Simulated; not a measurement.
## PaSi₂ in the AlB2-type structure

Method: PBE, scalar-relativistic; collinear spin; PAW, 420 eV, Γ-centred 10×10×10 mesh, 0.05 eV Gaussian smearing. The datasets are the program's generated set soft_2.

```yaml
crystal:
  lattice:
    - [4.05020, 0.00000, 0.00000]
    - [-2.02510, 3.50758, 0.00000]
    - [0.00000, 0.00000, 3.92805]
  atoms:
    - { symbol: Pa, position: [0.00000, 0.00000, 0.00000] }
    - { symbol: Si, position: [0.33333, 0.66667, 0.50000] }
    - { symbol: Si, position: [0.66667, 0.33333, 0.50000] }
```

The start was a prototype's sites filled with these elements, not a measured cell.

Magnetic state: non-magnetic, site spin moments none.

Cell and atoms are those of this level's equilibrium.

The cell has space group P6/mmm (read at 0.01 Å). In it the stress is -0.01, -0.01, 0.02, 0.00, 0.00, 0.00 GPa and the largest force component 0.000 eV/Å. Each change below starts from this cell, without further relaxation. Stress is in GPa, positive in compression, in the order xx, yy, zz, yz, xz, xy; energies are counted from the cell above and are free energies with the smearing's entropy, which match forces and stress in a metal.

Q: One atom was moved along a Cartesian axis, and these forces appeared. Which atom, and about how far?
```tsv
atom	Fx (eV/Å)	Fy	Fz
Pa1	0.000	-0.124	0.000
Si2	0.000	0.064	0.000
Si3	0.000	0.060	0.000
```

A: Atom 1 (Pa) is moved by 0.02 Å along y; the energy changes by 1.2 meV per cell.

Q: What happens when atom 1 (Pa) is moved by 0.20 Å along z?

A: The energy changes by 230.2 meV per cell, and the force on it along the shift is -2.300 eV/Å (−F/u = 11.50 eV/Å²). Stress: 2.01, 2.01, 1.09, 0.00, 0.00, 0.00.
```
atom  Fx (eV/Å)     Fy      Fz
 Pa1      0.000  0.000  -2.300
 Si2      0.000  0.000   1.150
 Si3      0.000  0.000   1.150
```
In a harmonic crystal the energy would rise by −½F·u = ½ × 11.50 × 0.20² eV = 230.0 meV, which matches.

Q: What stress follows from an engineering strain of 1 % in xx, atoms carried along?

A: -1.90, -1.16, -0.81, 0.00, 0.00, 0.00 GPa; the energy changes by 3.4 meV per cell.
```
atom  Fx (eV/Å)      Fy     Fz
 Pa1      0.000   0.000  0.000
 Si2      0.000  -0.065  0.000
 Si3      0.000   0.065  0.000
```
The change of the stress over the strain gives a clamped-atom stiffness of about 190 GPa for this component, a secant value that lies under the elastic constant in tension and over it in compression, by several per cent for each per cent of strain.
In a harmonic crystal the energy would rise by V(½Cε² − σ₀ε), with σ₀ the stress of the unstrained cell, = 3.3 meV, which matches.

Q: What stress follows from an engineering strain of 3 % in zz, atoms carried along?

A: -2.22, -2.22, -6.22, 0.00, 0.00, 0.00 GPa; the energy changes by 33.2 meV per cell.
The change of the stress over the strain gives a clamped-atom stiffness of about 208 GPa for this component, a secant value that lies under the elastic constant in tension and over it in compression, by several per cent for each per cent of strain.
In a harmonic crystal the energy would rise by V(½Cε² − σ₀ε), with σ₀ the stress of the unstrained cell, = 32.4 meV, which matches.

Q: All atoms and the cell are disturbed at random:
```
CELL_PARAMETERS angstrom
3.97187 -0.04684 0.00048
-2.02650 3.49759 0.01506
0.00047 0.01713 3.97526
ATOMIC_POSITIONS crystal
Pa 0.00226 0.01333 0.99642
Si 0.33154 0.65881 0.50312
Si 0.66620 0.32786 0.50046
```
Give the energy change, the stress and the forces.

A: 48.9 meV per cell; stress 4.89, 3.63, 0.10, -1.02, -0.05, 1.08 GPa.
| atom | Fx (eV/Å) | Fy | Fz |
| --- | --- | --- | --- |
| Pa1 | 0.161 | -0.457 | 0.273 |
| Si2 | 0.146 | 0.424 | -0.157 |
| Si3 | -0.306 | 0.033 | -0.116 |

Q: All atoms and the cell are disturbed at random:
```xyz
3
Lattice="4.0488 -0.0051 -0.0362 -2.0288 3.4880 0.0170 -0.0351 -0.0012 3.9418" Properties=species:S:1:pos:R:3 pbc="T T T"
Pa   -0.0005    0.0396   -0.0029
Si   -0.0279    2.2887    2.0082
Si    2.0133    1.1534    1.9173
```
Give the energy change, the stress and the forces.

A: 28.3 meV per cell; stress 1.41, 0.70, 0.10, -0.01, 1.68, 0.50 GPa.
```tsv
atom	Fx (eV/Å)	Fy	Fz
Pa1	0.010	-0.394	0.052
Si2	0.171	0.458	-0.178
Si3	-0.181	-0.064	0.126
```

Spin–orbit coupling, which matters for such heavy elements, is left out. The run wasn't fully tested for a lower electronic state.

Cost: 7 timed runs behind this (inputs of 3 atoms) took 3.8 to 37 s of wall time each (median 11 s), on 2 threads (processor not recorded). Launch command: `dft run input.yaml --threads 2 --pin off --max-ram 3072MiB --backend cpu --events-out ev --progress --plain --runs-dir out`. The program was a development build.
